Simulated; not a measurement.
## Strain and the gap of AgI (zincblende)

AgI built on the zincblende prototype, relaxed with r2SCAN in a plane-wave code. It is cubic, F-43m (No. 216); conventional cell a = 6.577 Å, 35.57 Å³ an atom. Ag is surrounded by 4 I at 2.85 Å; I is surrounded by 4 Ag at 2.85 Å.

The axes x, y and z are those of this cell:
```yaml
crystal:
  lattice:
    - [0.00000, 3.28857, 3.28857]
    - [3.28857, 0.00000, 3.28857]
    - [3.28857, 3.28857, 0.00000]
  atoms:
    - { symbol: Ag, position: [0.00000, 0.00000, 0.00000] }
    - { symbol: I, position: [0.25000, 0.25000, 0.25000] }
```

Unstrained: With PBE the gap is 1.341 eV and direct, at Γ. With r2SCAN the gap is 1.823 eV and direct, at Γ. The HSE06 gap is direct at Γ: 2.506 eV. Meshes: PBE 6×6×6, r2SCAN 6×6×6, HSE06 4×4×4. Strains are changes of length per length. After each strain the atoms were relaxed again with r2SCAN within the symmetry that the strain leaves, so tilts or polar shifts that break it weren't tested; points keep the names that they have in the unstrained zone. No spin polarisation and no zero-point or thermal motion.

Changes of the least gap in eV (an overlap counts as a negative gap):

| strain | volume change (%) | space group | PBE | r2SCAN | HSE06 | energy rise, r2SCAN (meV/atom) |
| --- | --- | --- | --- | --- | --- | --- |
| epitaxial -3.0 % in the xy plane, free normal strain +4.89 % | -1.3 | I-4m2 | -0.052 | -0.050 | -0.056 | 3.0 |
| isotropic +1.0 % on every length | +3.0 | F-43m | +0.002 | +0.002 | +0.006 | 2.8 |
| uniaxial -2.5 % along x | -2.5 | I-4m2 | -0.029 | -0.029 | -0.034 | 2.3 |
| epitaxial -1.0 % in the plane normal to [111], free normal strain +1.24 % | -0.8 | R3m | -0.010 | -0.009 | -0.013 | 0.7 |
| epitaxial -1.5 % in the xy plane, free normal strain +2.44 % | -0.6 | I-4m2 | -0.024 | -0.024 | -0.026 | 0.7 |

Epitaxial -3.0 % in the xy plane, free normal strain +4.89 %. HSE06: the gap goes from 2.506 to 2.450 eV (-0.056 eV); with r2SCAN the top three valence levels at Γ, degenerate before, become 2+1 from the top over 164 meV. Stress change with r2SCAN, compression positive: xx +0.47, yy +0.47, zz +0.01 GPa.

Isotropic +1.0 % on every length. HSE06: the gap goes from 2.506 to 2.512 eV (+0.006 eV). Stress change with r2SCAN, compression positive: xx -0.80, yy -0.80, zz -0.80 GPa. For HSE06, dE_g/d ln V = 0.2 eV over this step.

Uniaxial -2.5 % along x, other directions held. HSE06: the gap goes from 2.506 to 2.472 eV (-0.034 eV); with r2SCAN the top three valence levels at Γ, degenerate before, become 1+2 from the top over 42 meV. Stress change with r2SCAN, compression positive: xx +0.85, yy +0.74, zz +0.74 GPa.

Epitaxial -1.0 % in the plane normal to [111], free normal strain +1.24 %. HSE06: the gap goes from 2.506 to 2.493 eV (-0.013 eV); with r2SCAN the top three valence levels at Γ, degenerate before, become 2+1 from the top over 23 meV. Stress change with r2SCAN, compression positive: xx +0.22, yy +0.22, zz +0.22, xy -0.12, xz -0.12, yz -0.12 GPa.

Epitaxial -1.5 % in the xy plane, free normal strain +2.44 %. HSE06: the gap goes from 2.506 to 2.480 eV (-0.026 eV); with r2SCAN the top three valence levels at Γ, degenerate before, become 2+1 from the top over 75 meV. Stress change with r2SCAN, compression positive: xx +0.23, yy +0.23, zz +0.02 GPa.

Spin-orbit coupling is left out, which matters wherever the heavy atoms make up the band edges.

The meshes of the hybrids are coarse, so their gaps aren't converged to the digits shown.

The splittings at Γ are without spin-orbit coupling, which regroups them where it is of like size or larger.

Wall-clock times with 2 atoms in the input: PBE single point (6 runs), 1 to 1.7 s each; r2SCAN single point (6 runs), 2.1 to 3.8 s each; HSE06 single point (6 runs), 18 to 23 s each. They ran on 2 threads (processor not recorded). Launch command: `dft run input.yaml --threads 2 --pin off --max-ram 2211MiB --backend cpu --events-out ev --progress --plain --runs-dir out`. The times give a sense of scale, and aren't a controlled comparison. The program was a development build.
